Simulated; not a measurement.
# Two states of FeP

```
Fe P
1.0
     4.96136    2.48068    2.48068
     2.48068    4.96136    2.48068
     2.48068    2.48068    4.96136
Fe P
2 2
Direct
  0.00000 0.00000 0.00000
  0.50000 0.50000 0.50000
  0.25000 0.25000 0.25000
  0.75000 0.75000 0.75000
```

The numbers come from plane-wave PAW DFT: PBE, with U_eff = 1.76 eV on Fe d (all-electron-ortho-atomic projectors), 420 eV, 6×6×6 Γ-centred k points, fermi-dirac occupations (width 0.1 eV). Nothing was relaxed.

State A: Fe1 up, Fe2 up (collinear spin). State B: Fe1 up, Fe2 down (collinear spin).

Which state is lower, and how do they differ?

State A is lower by 32.0 meV an atom at zero smearing; in free energy at this smearing B lies +27.3 meV an atom from A.

| state | free energy (meV/atom) | largest moment in a small sphere (μB) | net moment (μB/cell) | gap on mesh (eV) | pressure (GPa) | largest force (eV/Å) |
| --- | --- | --- | --- | --- | --- | --- |
| A | 0.0 | 2.84 | 5.74 | metal | -5.1 | 0.10 |
| B | 27.3 | 3.10 | 0.00 | metal | -1.8 | 0.00 |

Origin: a known structure type with other elements, at an estimated volume, so it need not be a known compound. Caveats: the state breaks the symmetry of the cell; the k mesh is coarse if the cell is a metal.

Of two timed runs behind this (inputs of 4 atoms), the shorter needed 50 s of wall time and the longer 2.5 min, on one thread (processor not recorded). The program was a development build.
